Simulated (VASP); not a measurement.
**From VASP inputs to the unnamed code: BaO (strained rocksalt)**

INCAR

```
LASPH = .TRUE.
NSW = 0
EDIFF = 1E-7
LCHARG = .TRUE.
SIGMA = 0.01
NBANDS = 15
NELM = 120
METAGGA = R2SCAN
ISIF = 2
PREC = Accurate
IBRION = -1
LREAL = .FALSE.
LELF = .TRUE.
ISMEAR = 0
ENCUT = 520
ALGO = Normal
LWAVE = .FALSE.
```

KPOINTS

```
KPOINTS created by Atomic Simulation Environment
0
Gamma
8 8 8
0 0 0
```

KPOINTS_OPT

```
special points
6
Reciprocal
0.0000000000 0.0000000000 0.0000000000 1
0.5000000000 0.0000000000 0.5000000000 1
0.6250000000 0.2500000000 0.6250000000 1
0.3750000000 0.3750000000 0.7500000000 1
0.5000000000 0.5000000000 0.5000000000 1
0.5000000000 0.2500000000 0.7500000000 1
```

POSCAR

```
Ba O
 1.0000000000000000
    -0.1368583672000000    2.7431900804999998    2.7431900804999998
     2.7431900804999998   -0.1368583672000000    2.7431900804999998
     2.7431900804999998    2.7431900804999998   -0.1368583672000000
 Ba  O
   1   1
Cartesian
  0.0000000000000000  0.0000000000000000  0.0000000000000000
  2.6747608968999996  2.6747608968999996  2.6747608968999996
```

VASP ran with the recommended PBE PAW datasets (16 valence electrons in the cell).

Q: Write an unnamed-code input for this cell and level of theory.

A: 

```yaml
crystal:
  lattice:
    - [-0.1368583672, 2.7431900805, 2.7431900805]
    - [2.7431900805, -0.1368583672, 2.7431900805]
    - [2.7431900805, 2.7431900805, -0.1368583672]
  atoms:
    - { symbol: Ba, position: [0.0, 0.0, 0.0] }
    - { symbol: O, position: [0.5, 0.5, 0.5] }
kpoints:
  mp_grid: { grid: [8, 8, 8] }
  band_path:
    path:
      - [0.0, 0.0, 0.0]
      - [0.5, 0.0, 0.5]
      - [0.625, 0.25, 0.625]
      - [0.375, 0.375, 0.75]
      - [0.5, 0.5, 0.5]
      - [0.5, 0.25, 0.75]
    npoints: 1
hamiltonian:
  xc: r2scan
scf:
  occupations: { method: fixed }
  n_extra_bands: 4
output:
  forces: true
  stress: true
  eigenvalues: true
```

Other inputs would serve too.

```json
{"": "gap between bands v and c", "VASP": "2.44 eV", "unnamed code": "2.50 eV"}
{"": "least direct gap", "VASP": "2.44 eV", "unnamed code": "2.50 eV"}
{"": "pressure", "VASP": "-1.6 GPa", "unnamed code": "-3.0 GPa"}
```

Each program uses its own PAW datasets. VASP's cell holds 16 valence electrons and the unnamed code's 16. The unnamed code's stress includes a Pulay correction; VASP's doesn't.

Time and hardware: the r2SCAN single point behind this (2 atoms in its input) needed 86 s of wall time on one MPI rank of Intel Xeon 6975P-C. Launch command: `mpirun -np 1 vasp_std`. The host was shared with other jobs.
